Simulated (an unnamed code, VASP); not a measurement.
**HC2 (C(110) slab, H on both faces) in two plane-wave programs**

One calculation is typed for both programs; each brings its own data sets. How far apart do they land? The cell is taken from a series of runs on this material, whose earlier steps may have relaxed, scaled, displaced or heated it; both programs get it as it stands.

Calculated with the unnamed code; plane waves, with VASP 6.6.1 beside it; PBEsol.

**1. The structure**

The cell holds 180 atoms: 120 C and 60 H. Its edges and angles: a = 12.611 Å, b = 10.701 Å, c = 15.563 Å, α = 90.0°, β = 90.0°, γ = 90.0°. It derives from C (diamond-structure). As first built, before any earlier steps moved the atoms or strained the cell (in the runner's words): diamond-structure C (a = 3.567 A), (110) slab of 4 atomic planes, 5 x 3 surface cells, H on the broken bonds of both faces; displaced by a Gaussian of 0.02 A. Vacuum lies along c.

**2. VASP: single point, PBEsol**

With cell and atoms fixed, the geometry can't cause a difference; cores, projectors, grids and the points listed under the comparison can.

Lines of VASP's logs that name or quote its potential files are left out.

INCAR reads:

```
SYSTEM = HC2
PREC = Accurate
ENCUT = 520
EDIFF = 1E-06
NELM = 120
ISMEAR = 0
SIGMA = 0.01
LREAL = Auto
ALGO = Normal
GGA = PS
NBANDS = 396
LORBIT = 11
LWAVE = .FALSE.
LCHARG = .FALSE.
ISIF = 2
LASPH = .TRUE.
GGA_COMPAT = .FALSE.
EFERMI = MIDGAP
```

POSCAR reads:

```
HC2
1.0
   12.6112500000      0.0000000000      0.0000000000
    0.0000000000     10.7010000000      0.0000000000
    0.0000000000      0.0000000000     15.5633400000
C H
120 60
Direct
    0.9000500000      0.1654800000      0.3772900000
    0.0011400000      0.0839800000      0.3785700000
    0.9996800000      0.9998800000      0.4602400000
    0.9026100000      0.2510500000      0.4596700000
    0.8975100000      0.1680700000      0.5420400000
    0.9995000000      0.0857100000      0.5408300000
    0.9988200000      0.0018900000      0.6215200000
    0.8994700000      0.2478600000      0.6230700000
    0.1011000000      0.1690200000      0.3788700000
    0.2005400000      0.0831900000      0.3779300000
    0.2004400000      0.9993600000      0.4616800000
    0.0997000000      0.2520100000      0.4598400000
    0.0993800000      0.1684000000      0.5411400000
    0.2017200000      0.0808500000      0.5385200000
    0.2017300000      0.0039500000      0.6231400000
    0.0992400000      0.2512200000      0.6213500000
    0.9026800000      0.4995800000      0.3788700000
    0.0007800000      0.4208000000      0.3799500000
    0.9985700000      0.3348100000      0.4611600000
    0.9018000000      0.5839100000      0.4576400000
    0.8999100000      0.5007300000      0.5404600000
    0.0012900000      0.4167700000      0.5399000000
    0.9991300000      0.3319100000      0.6207300000
    0.9012300000      0.5867300000      0.6201800000
    0.3025800000      0.1644300000      0.3767000000
    0.3984600000      0.0846800000      0.3777200000
    0.4024800000      0.0053300000      0.4597300000
    0.3007500000      0.2514400000      0.4627200000
    0.2981300000      0.1630300000      0.5393000000
    0.3978800000      0.0850900000      0.5415600000
[... 144 atom lines left out ...]
    0.5991000000      0.7246400000      0.6760000000
    0.5006200000      0.8578800000      0.6786800000
    0.6987000000      0.8951500000      0.3192100000
    0.7989600000      0.6893600000      0.3226800000
    0.7998000000      0.7248800000      0.6807100000
    0.7003500000      0.8572900000      0.6799700000
```

KPOINTS reads:

```
Automatic mesh
0
Gamma
1 1 1
0 0 0
```

PAW data sets: C and H (PBE family, release 64).

Started as:

```bash
$ export OMP_NUM_THREADS=3
$ mpirun -np 1 vasp_gam
```

Numbers of over 12 decimals in the logs are rounded to 6 here.

The program printed:

```text
[banner, memory and clock lines left out]
running    1 mpi-ranks, on    1 nodes
[...]
Offloading initialized ...    1 GPUs detected
[...]
|                                                                             |
|               ----> ADVICE to this user running VASP <----                  |
|                                                                             |
|     You enforced a specific xc type in the INCAR file but a different       |
|     [... a line on the potential file left out ...]
|     I HOPE YOU KNOW WHAT YOU ARE DOING!                                     |
|                                                                             |

 LDA part: xc-table for (Slater+PW92), standard interpolation
 POSCAR, INCAR and KPOINTS ok, starting setup
[...]
entering main loop
       N       E                     dE             d eps       ncg     rms          rms(c)
DAV:   1     0.491167787081E+04    0.49117E+04   -0.27674E+05   808   0.127E+03
DAV:   2    -0.794973415422E+03   -0.57067E+04   -0.53813E+04  1128   0.311E+02
DAV:   3    -0.141396102745E+04   -0.61899E+03   -0.61294E+03  1016   0.106E+02
DAV:   4    -0.143443661679E+04   -0.20476E+02   -0.20405E+02  1056   0.215E+01
[...]
DAV:  21    -0.135788174493E+04   -0.32390E-05   -0.22132E-07   664   0.674E-04    0.280E-04
DAV:  22    -0.135788174690E+04   -0.19700E-05   -0.88475E-08   664   0.384E-04    0.131E-04
DAV:  23    -0.135788174739E+04   -0.49062E-06   -0.44856E-08   688   0.229E-04
   1 F= -.13578817E+04 E0= -.13578817E+04  d E =0.000000E+00
```

Hardware: 1 × NVIDIA H100 80GB HBM3 (shared with other runs) with 1 MPI rank × 3 threads of AMD EPYC 7R13 (Zen 3), shared host.

From OUTCAR (step 2):

```text
  FREE ENERGIE OF THE ION-ELECTRON SYSTEM (eV)
  ---------------------------------------------------
  free  energy   TOTEN  =     -1357.8817473874 eV

  energy  without entropy=    -1357.8817473874  energy(sigma->0) =    -1357.88174739
```

**3. The unnamed code: single point, PBEsol**

The unnamed code runs on its default PAW (the set named soft_2) files.

The same cell, functional and mesh now go to the unnamed code, which takes its cutoff from its data sets.

input.yaml reads:

```yaml
crystal:
  lattice:
    - [12.61125, 0.0, 0.0]
    - [0.0, 10.701, 0.0]
    - [0.0, 0.0, 15.56334]
  atoms:
    - { symbol: C, position: [0.90005, 0.16548, 0.37729] }
    - { symbol: C, position: [0.00114, 0.08398, 0.37857] }
    - { symbol: C, position: [0.99968, 0.99988, 0.46024] }
    - { symbol: C, position: [0.90261, 0.25105, 0.45967] }
    - { symbol: C, position: [0.89751, 0.16807, 0.54204] }
    - { symbol: C, position: [0.9995, 0.08571, 0.54083] }
    - { symbol: C, position: [0.99882, 0.00189, 0.62152] }
    - { symbol: C, position: [0.89947, 0.24786, 0.62307] }
    - { symbol: C, position: [0.1011, 0.16902, 0.37887] }
    - { symbol: C, position: [0.20054, 0.08319, 0.37793] }
    - { symbol: C, position: [0.20044, 0.99936, 0.46168] }
    - { symbol: C, position: [0.0997, 0.25201, 0.45984] }
    - { symbol: C, position: [0.09938, 0.1684, 0.54114] }
    - { symbol: C, position: [0.20172, 0.08085, 0.53852] }
    - { symbol: C, position: [0.20173, 0.00395, 0.62314] }
    - { symbol: C, position: [0.09924, 0.25122, 0.62135] }
    - { symbol: C, position: [0.90268, 0.49958, 0.37887] }
    - { symbol: C, position: [0.00078, 0.4208, 0.37995] }
    - { symbol: C, position: [0.99857, 0.33481, 0.46116] }
    - { symbol: C, position: [0.9018, 0.58391, 0.45764] }
    - { symbol: C, position: [0.89991, 0.50073, 0.54046] }
    - { symbol: C, position: [0.00129, 0.41677, 0.5399] }
    - { symbol: C, position: [0.99913, 0.33191, 0.62073] }
    - { symbol: C, position: [0.90123, 0.58673, 0.62018] }
    - { symbol: C, position: [0.30258, 0.16443, 0.3767] }
    - { symbol: C, position: [0.39846, 0.08468, 0.37772] }
    - { symbol: C, position: [0.40248, 0.00533, 0.45973] }
    - { symbol: C, position: [0.30075, 0.25144, 0.46272] }
    - { symbol: C, position: [0.29813, 0.16303, 0.5393] }
    - { symbol: C, position: [0.39788, 0.08509, 0.54156] }
[... 144 atom lines left out ...]
    - { symbol: H, position: [0.5991, 0.72464, 0.676] }
    - { symbol: H, position: [0.50062, 0.85788, 0.67868] }
    - { symbol: H, position: [0.6987, 0.89515, 0.31921] }
    - { symbol: H, position: [0.79896, 0.68936, 0.32268] }
    - { symbol: H, position: [0.7998, 0.72488, 0.68071] }
    - { symbol: H, position: [0.70035, 0.85729, 0.67997] }
kpoints:
  mp_grid: { grid: [1, 1, 1] }
hamiltonian:
  xc: pbesol
scf:
  occupations: { method: fixed }
output:
  forces: true
  populations: true
  dos:
    method: { smearing: { sigma: 0.08 } }
    de: 0.1
    projected:
      site_lists:
        C: [C]
        H: [H]
        hydrogen: [120, 121, 122, 123, 124, 125, 126, 127, 128, 129, 130, 131, 132, 133, 134, 135, 136, 137, 138, 139, 140, 141, 142, 143, 144, 145, 146, 147, 148, 149, 150, 151, 152, 153, 154, 155, 156, 157, 158, 159, 160, 161, 162, 163, 164, 165, 166, 167, 168, 169, 170, 171, 172, 173, 174, 175, 176, 177, 178, 179]
  eigenvalues: true
  write_density: true
  write_potential: true
  volumetric_format: npy
```

Started as:

```bash
$ dft run input.yaml --threads 8 --pin off --max-ram 15872MiB --backend cpu --events-out ev --progress --plain --runs-dir out
```

The program printed:

```text
Engine: dft, aarch64-unknown-linux-gnu
Pseudopotentials: kind: paw
Pseudopotential: C, paw, valence charge 4, recommended cutoff 420 eV (normal), C.paw
Pseudopotential: H, paw, valence charge 1, recommended cutoff 420 eV (normal), H.paw
Functional definition: PBEsol
  exchange = pbesol_x
  correlation = pbesol_c
Crystal: 180 atoms, lattice volume = 2100.319 Å³
Basis set: ecut = 420 eV, 40989 PW (Γ), exchange–correlation on 180×144×216 points (8 copies of the dense FFT grid, shifted against one another)
Bands: 450, of which v1, the nominal top of the filled ones, is band 270 counted from 1 (269 counted from 0)
Symmetry: 1 space group operations
Space group: P1 (ITA 1), of the structure as read, at distance tolerance 1.3e-4 Å
k-points: 1
Non-local potential: C, projectors of the file, l = 0: 2, l = 1: 2, l = 2: 1
Non-local potential: H, projectors of the file, l = 0: 2, l = 1: 1
PAW form: soft (Blöchl's): semilocal exchange-correlation on the pseudo side does not see the compensation charge
PAW frozen core: C, regenerated for the run's functional, and the local potential with it (the file was generated under x = pbe(κ = 0.804, μ = 0.219515), c = pbe(β = 0.066725))
PAW one-centre angular grid: C, 110 points (default); XC on 64 Gauss nodes
PAW one-centre angular grid: H, 110 points (default); XC on 64 Gauss nodes
Initial density: superposition of atomic densities (neutral atoms: chi_scale 0, normalization atom), corrected by the library's trained network
Initial wavefunctions: pseudopotential atomic-orbital guess
Functional: x = pbesol(κ = 0.804, μ = 0.123457), c = pbesol(β = 0.046)
SCF iter   1: F=—  HF=-30544.288015 eV  |F-HF|=—  |Δ(HF+E_count)|=         —  Δρ=4.97e-3  dr2=1.09e0  ethr=1.77e-3  ⟨swp⟩=5.0  Hψ=1889  notcnv=0  defer=178
preconditioner: auto → Resta (q_TF=auto, 2.176 Å⁻¹)  ε∞=2.4  [insulator: Δε(μ)=2.582 eV  Ē_g=15.890 eV  n_scr=364 (ndim 8)  ℏωp=18.8 eV  f_vac=0.503  ε∞_Penn≈2.4  vacuum switching on, ρ_ref=1.8e-2 e/Å³]
SCF iter   2: F=—  HF=-30544.120299 eV  |F-HF|=—  |Δ(HF+E_count)|=   1.68e-1  Δρ=2.98e-3  dr2=1.70e-1  ethr=2.02e-4  ⟨swp⟩=2.0  Hψ=600  notcnv=0  defer=178
SCF iter   3: F=—  HF=-30544.128685 eV  |F-HF|=—  |Δ(HF+E_count)|=   8.39e-3  Δρ=8.26e-4  dr2=2.22e-2  ethr=3.14e-5  ⟨swp⟩=4.0  Hψ=549  notcnv=0  defer=178
SCF iter   4: F=—  HF=-30544.132810 eV  |F-HF|=—  |Δ(HF+E_count)|=   4.13e-3  Δρ=1.88e-4  dr2=7.68e-4  ethr=4.11e-6  ⟨swp⟩=4.0  Hψ=455  notcnv=0  defer=178
SCF iter   5: F=—  HF=-30544.133694 eV  |F-HF|=—  |Δ(HF+E_count)|=   8.84e-4  Δρ=7.37e-5  dr2=1.34e-4  ethr=1.42e-7  ⟨swp⟩=3.0  Hψ=552  notcnv=0  defer=178
SCF iter   6: F=—  HF=-30544.133818 eV  |F-HF|=—  |Δ(HF+E_count)|=   1.24e-4  Δρ=1.81e-5  dr2=5.98e-6  ethr=2.48e-8  ⟨swp⟩=3.0  Hψ=540  notcnv=0  defer=178
SCF iter   7: F=—  HF=-30544.135854 eV  |F-HF|=—  |Δ(HF+E_count)|=   2.04e-3  Δρ=5.38e-6  dr2=6.11e-7  ethr=1.11e-9  ⟨swp⟩=2.0  Hψ=712  notcnv=0  defer=178
SCF iter   8: F=-30544.135854 eV  HF=-30544.135854 eV  |F-HF|=4.09e-8  |Δ(HF+E_count)|=   2.64e-8  Δρ=1.38e-6  dr2=1.96e-8  ethr=1.85e-11  ⟨swp⟩=32.0  Hψ=5912  notcnv=0
SCF 1 converged in 8 iterations: F = -30544.135854 eV  dr2 = 1.96e-8
  greatest PAW one-centre occupation: 0.652 electrons in one spin orbital (limit 2), on the C atom at site 24 (counted from 0), in its partial waves of l = 0
[...]
atom 178  H     -0.07515501    -0.78702955    -1.86126660
  atom 179  H     -0.04581940    -0.39080667    -0.52480883
  atom 180  H      0.05376632     0.65581040    -0.71226607
  max |Σ_I F_I| component: 7.11e-5 eV/Å
--- Band table (eV) ---
  k-point 0: bands = [... 266 lower, 1.2489, 1.3109, 1.6411, 2.3284, 4.6832, 4.8913, 5.5039, 5.5150, ... 176 higher]
--- Löwdin populations: 180 sites ---
  site symbol       q [e]
     0      C      4.1298
     1      C      4.1238
     2      C      3.9823
     3      C      3.9832
     4      C      3.9813
     5      C      3.9826
     6      C      4.1325
     7      C      4.1314
     8      C      4.1319
     9      C      4.1388
    10      C      3.9803
    11      C      3.9807
    12      C      3.9833
    13      C      3.9781
    14      C      4.1444
    15      C      4.1213
    16      C      4.1182
    17      C      4.1082
    18      C      3.9806
    19      C      3.9842
    20      C      3.9840
    21      C      3.9825
    22      C      4.1132
    23      C      4.1118
[...]
172      H      0.8300
   173      H      0.8370
   174      H      0.8198
   175      H      0.8532
   176      H      0.8684
   177      H      0.8315
   178      H      0.8596
   179      H      0.8602
  spilling = 0.005150 (of n_electrons = 540.000000)
```

Wall time 22 s (8 threads of Arm Neoverse V2, shared host); peak memory 2.7 GiB.

In the SCF lines HF is the Harris–Foulkes energy and dr2 the Hartree energy of the density residual, in eV; the loop may stop once dr2 is under the threshold and the program's other checks hold. Hψ counts applications of the Hamiltonian.

**4. Differences**

Known differences besides the potentials themselves: fixed occupations in the unnamed code, narrow Gaussian smearing in VASP; the cutoff is 420 eV in the unnamed code and 520 eV in VASP (PREC = Accurate, projectors in real space); the unnamed code makes its cores anew for this functional, VASP keeps those of its PBE data sets. Total energies have different zeros and are not compared.

Both answers:

```tsv
quantity	unnamed code	VASP	difference
gap on the k mesh (eV)	2.355	2.354	+0.001
```

Forces on 10 of the 180 atoms, those with the largest forces and the largest differences (eV/Å; atoms numbered as in POSCAR):

```tsv
atom	unnamed code x, y, z	VASP x, y, z
C10	0.134, 2.495, 2.697	0.141, 2.488, 2.698
C15	-1.109, -3.980, -3.316	-1.121, -3.974, -3.306
C25	-1.482, -0.705, 3.397	-1.492, -0.685, 3.399
C48	-1.105, 2.427, -2.385	-1.112, 2.428, -2.384
C105	0.016, -2.508, 2.331	0.017, -2.501, 2.327
C111	-1.161, -3.429, -3.166	-1.165, -3.428, -3.159
C114	-0.510, 2.559, 3.242	-0.513, 2.560, 3.236
H139	-0.014, -0.143, 0.439	-0.014, -0.122, 0.470
H152	0.016, -0.280, 0.596	0.017, -0.299, 0.627
H155	0.098, 0.171, 0.425	0.098, 0.191, 0.456
```

The forces differ by 14 meV/Å r.m.s., which is 1.3 % of the r.m.s. force of 1.066 eV/Å (both taken over all components). A gap on the mesh is an upper bound, since the band edges may lie between its points. Where the cell holds vacuum, a pressure given here is an average over it and none of the material.

**5. What came out**

| Property | Result |
| --- | --- |
| r.m.s. force difference (single point, PBEsol) | 1.3 % of the r.m.s. force |

In words: The r.m.s. force difference is 1.3 % of the r.m.s. force (single point, PBEsol), within the 3 % picked in this series as the mark of a large difference. How closely two codes agree says nothing of how well the functional describes the real material.

[Lines on the potential files, build, host, timing and source positions are cut from VASP's logs without a mark.]

[Logs are printed without paths, hosts, clocks, repeated set-up lines and the standing remarks that a program may print on its own settings, such as how far it seeks lower states.]

[Hosts, paths, dates, database ids (printed as entryN), source tags and the programs' standing remarks are cut or masked in the printed files.]

[VASP runs that did not converge can be left out without a line of their own.]
